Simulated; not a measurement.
## What strain does to CaI2 (CdI2 type)

CaI2 built on the CdI2 prototype, relaxed with r2SCAN+rVV10. The symmetry is P-3m1 (No. 164, trigonal); conventional cell a = 4.468 Å, c = 6.973 Å, 40.19 Å³ an atom. Around Ca lie 6 I at 3.13 Å; around I lie 3 Ca at 3.13 Å.

The axes x, y and z are those of this cell:
```xyz
3
Lattice="4.4680 0.0000 0.0000 -2.2340 3.8694 0.0000 0.0000 0.0000 6.9732" Properties=species:S:1:pos:R:3 pbc="T T T"
Ca    0.0000    0.0000    0.0000
I     0.0000    2.5796    1.7718
I     2.2340    1.2898    5.2013
```

Unstrained: PBE gives an indirect gap of 3.474 eV, from Γ to M; the least direct gap is 4.195 eV at Γ. The r2SCAN gap is indirect, 3.943 eV (Γ to M), below the direct gap of 4.714 eV at k = (0, 1/3, 1/4). The HSE06 gap is indirect, 4.553 eV (Γ to M), below the direct gap of 5.207 eV at Γ. Meshes: PBE 6×6×4, r2SCAN 6×6×4, HSE06 6×6×4. Strains are changes of length per length, and xy shears are angles. After each strain the atoms were relaxed again with r2SCAN+rVV10 in this cell and within any symmetry left, so distortions that break it or need a larger cell weren't tested; points keep the names that they have in the unstrained zone. The values are computed, spin-unpolarised, and not measurements.

Changes of the least gap in eV (an overlap counts as a negative gap):

| strain | volume change (%) | space group | PBE | r2SCAN | HSE06 |
| --- | --- | --- | --- | --- | --- |
| xy shear, engineering strain (angle) -4.6 % | -0.1 | P-1 | -0.010 | -0.014 | – |

Xy shear, engineering strain (angle) -4.6 %. r2SCAN: the gap goes from 3.943 to 3.929 eV (-0.014 eV); with r2SCAN the top three valence levels at Γ, grouped 1+2 from the top over 237 meV, become 1+1+1 over 330 meV. Stress change with PBE, compression positive: xx 0.00, yy +0.04, zz +0.01, xy +0.50, xz -0.09 GPa.

Spin-orbit coupling is left out, which matters wherever the heavy atoms make up the band edges.

Coordinates of k points refer to the reciprocal vectors of the primitive cell of the runs.

The meshes of the hybrids are coarse, so their gaps aren't converged to the digits shown.

The splittings at Γ are without spin-orbit coupling, which is tenths of an eV in such compounds, regroups them and changes the shifts of the gap.

Wall-clock times with 3 atoms in the input: PBE single point (2 runs), 1.6 to 9.3 s each; r2SCAN single point (2 runs), 3.6 to 17 s each; HSE06 single point, 87 s. They ran on 4 threads of Arm Neoverse N1 or Arm Neoverse V2. Launch command of the longest: `dft run input.yaml --threads 4 --pin off --max-ram 4608MiB --backend cpu --events-out ev --progress --plain --runs-dir out`. The times give a sense of scale, and aren't a controlled comparison. The hosts were shared, and the program was a development build.
